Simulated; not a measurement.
**Pd₃PtSe₈: rattling a relaxed structure**

The cell was found from a structure generator's guess, not taken from experiment.

Computed with DFT PBE, scalar-relativistic, plane waves, PAW. Plane waves to 420 eV, a k mesh through Γ of 12×12×2 on the computed 12-atom cell and Gaussian smearing (0.10 eV); no spin polarisation.

The cell below (12 atoms, space group P-3m1 (No. 164)) is relaxed within its symmetry.

```xyz
12
Lattice="3.7982 0.0000 0.0000 -1.8991 3.2894 0.0000 0.0000 0.0000 20.0940" Properties=species:S:1:pos:R:3 pbc="T T T"
Pd    0.0000    0.0000    0.0000
Pd    0.0000    0.0000    4.9403
Pd    0.0000    0.0000   15.1536
Pt    0.0000    0.0000   10.0470
Se    1.8991    1.0965    3.6463
Se    1.8991    1.0965    8.7589
Se    1.8991    1.0965   13.8728
Se    1.8991    1.0965   18.8005
Se    0.0000    2.1929    1.2934
Se    0.0000    2.1929    6.2211
Se    0.0000    2.1929   11.3351
Se    0.0000    2.1929   16.4477
```

For the test it was strained at random (σ = 1.5 % a component), the atoms were moved at random (σ = 0.15 Å), and all was relaxed again on a coarse 6×6×1 mesh (in the run’s order of axes) with 0.20 eV smearing, with no symmetry imposed.

No dispersion correction is applied, so the spacing and binding between layers, chains or molecules are poorly described. Spin–orbit coupling, which can matter for Pt, is left out.

Question: What happens?

Answer: It returns, within 1 meV/atom of the unmoved cell on that mesh and with the same symmetry when read at 0.1 Å (C2/m at 0.01 Å, so small strains and shifts remain). No instability shows in this cell; modes of other wave vectors, which need another repeat, aren't tested.

Wall time of the runs with 12 atoms in the input, where recorded: PBE single point, 2.4 s; PBE cell relaxation (2 runs), 47 to 74 s each. They ran on 4 threads of Intel Xeon Platinum 8375C (Ice Lake). Launch command: `dft run input.yaml --threads 4 --pin off --max-ram 8192MiB --backend cpu --events-out ev --progress --plain --runs-dir out`. This isn't a like-for-like benchmark. The hosts were shared with other jobs. The program was a development build.
